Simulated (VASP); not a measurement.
PtSe2, 3 atoms in the cell. The cell holds a slab with vacuum, 3 atoms: a = 3.706 Å, b = 3.706 Å, c = 32.000 Å, α = 90.00°, β = 90.00°, γ = 120.00°. The cell was built by a generator and needn't be a form met in nature.

* Program: VASP 6.6.1
* Task: single point
* Functional: PBE
* Dispersion: D3(BJ)
* Potentials or basis: VASP PAW PBE potentials, release 64 (Pt, Se)
* Cutoff: 520 eV
* k mesh: 9 × 9 × 1
* Occupations: gaussian, width 0.02 eV
* Spin: no spin polarisation
* Dipole correction: yes
* Further INCAR settings: ALGO = Fast; EDIFF = 1e-07; NBANDS = 18

Potentials or basis: VASP PAW PBE potentials, release 64 (Pt, Se).

Run with:

```sh
$ cat potpaw_PBE.64/Pt/POTCAR potpaw_PBE.64/Se/POTCAR > POTCAR
$ mpirun -np 1 vasp_std > vasp.out
```

Hardware: 1 thread of Intel(R) Xeon(R) 6975P-C (Granite Rapids) (shared host).

**Question.** How long does it take, and how much memory?

**Answer.** Run time: 2.2 min on 1 thread of Intel(R) Xeon(R) 6975P-C (Granite Rapids) (shared host), peak memory 0.48 GiB. Counts: scf iterations 28, k points 12.
